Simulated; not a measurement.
Structure search: one Nd2AlO candidate

All numbers below come from an electronic-structure code, DFT PBE, scalar-relativistic, plane waves, PAW, and for the lanthanide a 4f-in-core norm-conserving potential. Cutoff 660 eV, Gaussian smearing, Γ-centred meshes. Cell and atoms relax first on a coarse mesh and then on a finer one. In between, the cell is made exact in the group found at 0.06 Å. In metals the finer mesh still leaves noise of several meV/atom or more. The steps can't lower the symmetry of their start. No spin polarisation.

The cell of Nd2AlO is invented: random cell by space group and Wyckoff sites (Fd-3m, No. 227). Its size is a rough estimate.

```yaml
crystal:
  lattice:
    - [0.00000, 4.55970, 4.55970]
    - [4.55970, 0.00000, 4.55970]
    - [4.55970, 4.55970, 0.00000]
  atoms:
    - { symbol: Nd, position: [0.12500, 0.12500, 0.12500] }
    - { symbol: Nd, position: [0.12500, 0.12500, 0.62500] }
    - { symbol: Nd, position: [0.12500, 0.62500, 0.12500] }
    - { symbol: Nd, position: [0.62500, 0.12500, 0.12500] }
    - { symbol: Al, position: [0.75000, 0.75000, 0.75000] }
    - { symbol: Al, position: [0.50000, 0.50000, 0.50000] }
    - { symbol: O, position: [0.25000, 0.25000, 0.25000] }
    - { symbol: O, position: [0.00000, 0.00000, 0.00000] }
```

Formation energies are uncorrected and refer to the elements' standard structures at the same level (O₂ as a molecule).

Task: What does it relax into?

Result: The symmetry stays Fd-3m (No. 227). The volume per atom grows by 46.3 %, from 23.7 to 34.7 Å³. The shortest distance goes from 1.97 Å (Nd–O) to 2.24 Å (Nd–O). The energy falls by about 0.96 eV/atom (the start's value is from the coarse mesh). Conventional cell: a = 10.352 Å. Around Nd lie 2 O at 2.24 Å, 6 Nd at 3.66 Å and 6 Al at 4.29 Å; around Al lie 12 Nd at 4.29 Å, 4 Al at 4.48 Å and 4 O at 4.48 Å; around O lie 4 Nd at 2.24 Å, 4 Al at 4.48 Å and 4 O at 4.48 Å.

```cif
data_structure
_symmetry_space_group_name_H-M 'Fd-3m:1'
_symmetry_Int_Tables_number 227
_cell_length_a 10.3518
_cell_length_b 10.3518
_cell_length_c 10.3518
_cell_angle_alpha 90.000
_cell_angle_beta 90.000
_cell_angle_gamma 90.000
_cell_volume 1109.29
loop_
_atom_site_label
_atom_site_type_symbol
_atom_site_symmetry_multiplicity
_atom_site_Wyckoff_symbol
_atom_site_fract_x
_atom_site_fract_y
_atom_site_fract_z
_atom_site_occupancy
Nd1 Nd 16 d 0.12500 0.62500 0.12500 1
Al1 Al 8 a 0.25000 0.25000 0.25000 1
O1 O 8 b 0.25000 0.75000 0.25000 1
```

Task: Give its energy and gap.

Result: The energy over the elements is −0.67 eV/atom and the gap on the 6×6×6 mesh of the 8-atom cell is 0 eV (a metal).

The last run used Gaussian smearing of 0.10 eV. Symmetry constrained the relaxation, so the result can be a saddle point. In all, the 3 runs took 2.3 min on 1 thread of Intel(R) Xeon(R) Platinum 8488C (Sapphire Rapids), with other jobs on the host. Another cell of Nd2AlO relaxed alike, in P-6m2, lies 0.54 eV/atom lower, so this cell isn't the stable form at this level.

The lanthanide is trivalent by construction, without f bands, f moments or other valences. The reference runs of the other elements, and any phases without the lanthanide, used 420 eV, which shifts energies against them by under 10 meV/atom. The lanthanide's reference is the lowest of its hcp, dhcp and fcc cells.
